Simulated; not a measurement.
SrCl2 (1T monolayer) at its r2SCAN geometry, run in a PAW code at 4 levels of theory. All values are calculated for a non-magnetic cell, which may be hypothetical.

The LDA input:
```yaml
crystal:
  lattice:
    - [4.4315685284, 0.0, 0.0]
    - [-2.2157842642, 3.8378509242, 0.0]
    - [0.0, 0.0, 30.643397716]
  atoms:
    - { symbol: Sr, position: [0.0, 0.0, 0.2937011125] }
    - { symbol: Cl, position: [0.3333333333, 0.6666666667, 0.3391454334] }
    - { symbol: Cl, position: [0.6666666667, 0.3333333333, 0.2482567916] }
  periodic: [true, true, false]
kpoints:
  mp_grid: { grid: [6, 6, 1] }
  band_path:
    path:
      - [0.0, 0.0, 0.0]
      - [0.5, 0.0, 0.0]
      - [0.3333333333, 0.3333333333, 0.0]
      - [-0.135417, 0.270833, 0.0]
    npoints: 1
hamiltonian:
  xc: lda
scf:
  occupations: { method: fixed }
  n_extra_bands: 4
output:
  forces: true
  stress: true
  eigenvalues: true
  write_density: true
  write_potential: true
  elf: true
  volumetric_format: npy
```

Main results, then, where recorded, the levels near the gap in eV from the Fermi energy (columns number the bands from 0), one row a point of the path (Γ, M, K, K–Γ (0.59)):
```
Crystal: 3 atoms, lattice volume = 521.174 Å³
Symmetry: 12 space group operations
Space group: P-3m1 (ITA 164)
```
```
Basis set: ecut = 420 eV, 10273 PW (Γ)
Bands: 16, of which v1, the nominal top of the filled ones, is band 12 counted from 1 (11 counted from 0)
k-points: 7 of 36
Free energy (F): -5539.607956 eV
Fermi energy:    -8.147130 eV
--- Forces (eV/Å), atoms counted from 1 ---
  atom   1  Sr      0.00000      0.00000      0.00000
  atom   2  Cl      0.00000      0.00000    -0.32080
  atom   3  Cl      0.00000      0.00000      0.32080
--- 2D stress c σ (N/m, compression-positive) ---
       -1.505642       0.000000       0.000000
        0.000000      -1.505642       0.000000
        0.000000       0.000000       0.000000
  P = ½ c Tr σ = -1.5056 N/m
```
```tsv
band_8	band_9	band_10	band_11	band_12	band_13	band_14
-1.011	-0.158	-0.158	-0.097	5.516	6.702	6.702
-0.703	-0.531	-0.345	-0.232	5.935	7.341	8.073
-1.025	-0.396	-0.354	-0.354	6.781	7.037	7.037
-0.911	-0.492	-0.332	0.012	6.395	6.405	7.132
```

LDA gives an indirect gap of 5.50 eV, from K–Γ (0.59 of the way from K) to Γ; the least direct gap is 5.61 eV at Γ.

PBE+SOC. Against the first input these blocks differ (the band path and keys that only write files left aside):
```yaml
hamiltonian:
  xc: pbe
scf:
  occupations: { method: fixed }
  n_extra_bands: 8
magnetization:
  noncollinear: true
  spin_orbit: true
```

```
Basis set: ecut = 420 eV, 10273 PW (Γ)
Bands: 32, of which v1, the nominal top of the filled ones, is band 24 counted from 1 (23 counted from 0)
k-points: 7 of 36
Free energy (F): -5711.210856 eV
Fermi energy:    -7.962479 eV
--- Forces (eV/Å), atoms counted from 1 ---
  atom   1  Sr      0.00000      0.00000      0.00000
  atom   2  Cl      0.00000      0.00000      0.05287
  atom   3  Cl      0.00000      0.00000    -0.05287
--- 2D stress c σ (N/m, compression-positive) ---
        0.241011       0.000000       0.000000
        0.000000       0.241011       0.000000
        0.000000       0.000000       0.000000
  P = ½ c Tr σ = 0.2410 N/m
```
```tsv
band_16	band_17	band_18	band_19	band_20	band_21	band_22	band_23	band_24	band_25	band_26	band_27	band_28	band_29
-0.954	-0.954	-0.236	-0.236	-0.116	-0.116	-0.070	-0.070	5.811	5.811	6.930	6.930	6.933	6.933
-0.689	-0.689	-0.531	-0.531	-0.329	-0.329	-0.221	-0.221	6.203	6.203	7.544	7.544	8.329	8.329
-0.976	-0.976	-0.400	-0.400	-0.347	-0.347	-0.325	-0.325	7.001	7.001	7.266	7.266	7.298	7.298
-0.885	-0.885	-0.486	-0.486	-0.323	-0.323	0.013	0.013	6.644	6.644	6.666	6.666	7.338	7.338
```

The PBE+SOC gap is indirect, 5.80 eV (K–Γ (0.59 of the way from K) to Γ), below the direct gap of 5.88 eV at Γ. The mean in-plane stress at these positions is +0.24 N/m, compression counted positive.

Problem. In the first input these blocks are replaced (the band path and keys that only write files left aside):
```yaml
hamiltonian:
  xc: r2scan
```
What comes out?

Solution.
```
Basis set: ecut = 500 eV, 13023 PW (Γ)
Bands: 16, of which v1, the nominal top of the filled ones, is band 12 counted from 1 (11 counted from 0)
k-points: 7 of 36
Free energy (F): -5730.430832 eV
Fermi energy:    -8.350005 eV
--- Forces (eV/Å), atoms counted from 1 ---
  atom   1  Sr      0.00000      0.00000      0.00000
  atom   2  Cl      0.00000      0.00000    -0.00452
  atom   3  Cl      0.00000      0.00000      0.00452
--- 2D stress c σ (N/m, compression-positive) ---
       -0.041026       0.000000       0.000000
        0.000000      -0.041026       0.000000
        0.000000       0.000000       0.000000
  P = ½ c Tr σ = -0.0410 N/m
```
```tsv
band_8	band_9	band_10	band_11	band_12	band_13	band_14
-0.986	-0.168	-0.168	-0.086	6.617	7.577	7.577
-0.683	-0.535	-0.322	-0.228	6.813	8.249	9.074
-0.998	-0.390	-0.339	-0.339	7.686	7.914	7.914
-0.892	-0.474	-0.331	0.012	7.259	7.445	8.034
```
r2SCAN gives an indirect gap of 6.61 eV, from K–Γ (0.59 of the way from K) to Γ; the least direct gap is 6.70 eV at Γ. The mean stress is close to zero (-0.04 N/m).

Problem. In the first input these blocks are replaced (the band path and keys that only write files left aside):
```yaml
hamiltonian:
  xc: hse06
```
What comes out?

Solution.
```
Basis set: ecut = 420 eV, 10273 PW (Γ)
Bands: 16, of which v1, the nominal top of the filled ones, is band 12 counted from 1 (11 counted from 0)
k-points: 7 of 36
Exchange kernel: α = 0.2500, screened, ω = 0.2079 Å⁻¹, Wigner–Seitz truncation, v(0) = 1046.9025 eV·Å³, q-mesh 6×6×1
hybrid outer 1: dexx = +4.233e-3 eV, tail = 5.09e-6 eV
hybrid outer 2: dexx = +8.133e-8 eV, tail = 7.60e-9 eV, Δε = 7.51e-4 eV, ΔF = 1.26e-3 eV/Å
Free energy (F): -5714.754450 eV
Fermi energy:    -8.939386 eV
--- Forces (eV/Å), atoms counted from 1 ---
  atom   1  Sr      0.00000      0.00000      0.00000
  atom   2  Cl      0.00000      0.00000    -0.01649
  atom   3  Cl      0.00000      0.00000      0.01649
--- 2D stress c σ (N/m, compression-positive) ---
        0.029554       0.000000       0.000000
        0.000000       0.029554       0.000000
        0.000000       0.000000       0.000000
  P = ½ c Tr σ = 0.0296 N/m
```
```tsv
band_8	band_9	band_10	band_11	band_12	band_13	band_14
-1.032	-0.165	-0.165	-0.087	7.121	8.323	8.459
-0.708	-0.558	-0.341	-0.242	7.630	9.036	9.656
-1.039	-0.402	-0.362	-0.362	8.481	8.771	8.771
-0.933	-0.490	-0.335	0.013	8.006	8.108	8.646
```
HSE06 gives an indirect gap of 7.11 eV, from K–Γ (0.59 of the way from K) to Γ; the least direct gap is 7.21 eV at Γ. The mean stress, 0.0 N/m, is small, and the program warns that its thresholds are loose for a hybrid's stress.

Totals of different functionals, or with and without spin-orbit coupling, can't be compared.

Only the levels marked +SOC include spin-orbit coupling.

The meshes of the hybrids are coarse, so their gaps aren't converged to the digits shown.

For some runs the program warns that the potential is rough where the density is thin, which bears on empty states near the vacuum.

Time and hardware: 7 timed runs behind this (inputs of 3 atoms) took 3.2 to 47 s of wall time each (median 12 s), on 2 threads of AMD EPYC 7R13 (Zen 3), plus one NVIDIA H100 GPU for 4 of the runs. For example: LDA single point, 3.2 s on 2 threads; PBE band structure, 5.3 s on 2 threads; r2SCAN single point, 10 s on 2 threads; PBE relaxation, 22 s on one NVIDIA H100 GPU, with 2 threads; r2SCAN relaxation, 26 s on one NVIDIA H100 GPU, with 2 threads; HSE06 single point, 47 s on one NVIDIA H100 GPU, with 2 threads. The times give a sense of scale, and aren't a controlled comparison. The hosts were shared, and the program was a development build.
